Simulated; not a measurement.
## Sb started on a Si site next to H started in the widest void in 4H-SiC, 97 atoms, charge +1 (k site)

All numbers come from an electronic-structure code (PAW, plane waves, no spin–orbit coupling) at the single k point (¼, ¼, ¼) without its symmetry partners. The atoms were relaxed with PBEsol in a fixed cell; other functionals are single points on those atoms unless said otherwise. The valence top and gap of the host come from its small cell on a dense mesh, with the band extrema sought between the mesh points, lined up by the mean potential, PBEsol gap 2.12 eV, r²SCAN gap 2.60 eV. The charge correction uses an assumed dielectric constant of 9.7.

Cell: a = 9.234 Å, b = 10.663 Å, c = 10.076 Å, α = 90.00°, β = 90.00°, γ = 90.00°.

Nearest atoms after relaxation, from the placed atom (for vacancies from the middle of the vacant sites): C at 2.06 Å, C at 2.06 Å, C at 2.06 Å, C at 2.06 Å, H at 2.58 Å, Si at 3.13 Å, Si at 3.13 Å, Si at 3.13 Å.

Chemical potentials μ are those of reference phases of the elements at zero temperature by the same functional (the usual solids, diamond for C, grey Sn, and the molecules H2, N2, O2, F2, Cl2, Br2 and S8).

```
functional  E(defect) − E(host) − Σ nμ + q·E_VBM (eV)  monopole (eV)  alignment (eV)  formation energy at E_F = VBM (eV)  moment (μB)              wall time, shared host
    PBEsol                                       4.77           0.21            0.13                                5.11          1.0  4.7 s on NVIDIA GB200 (relaxation)
```

Question: Estimate the formation energy and moment that r²SCAN gives on these atoms.

Answer: 5.49 eV at E_F = VBM (5.15 eV before the monopole term 0.21 eV and the alignment 0.13 eV), moment 1.0 μB.

r²SCAN one-electron levels near the gap (the ten most localised at most), from the host's valence top, not corrected for the charge's images:

```csv
level (eV),spin,filling,atoms sharing it,element of the atom with most weight
-0.28,up,1.00,72.1,spread
-0.27,down,1.00,72.5,spread
-0.20,up,1.00,13.1,H
-0.08,up,1.00,70.6,spread
-0.07,down,1.00,70.6,spread
1.19,down,0.00,7.5,H
```

All elements are taken at their own reference at once; growth conditions shift these energies, within the limits that competing phases set.

One k point and a cell of this size can leave errors of several tenths of an eV in such numbers.
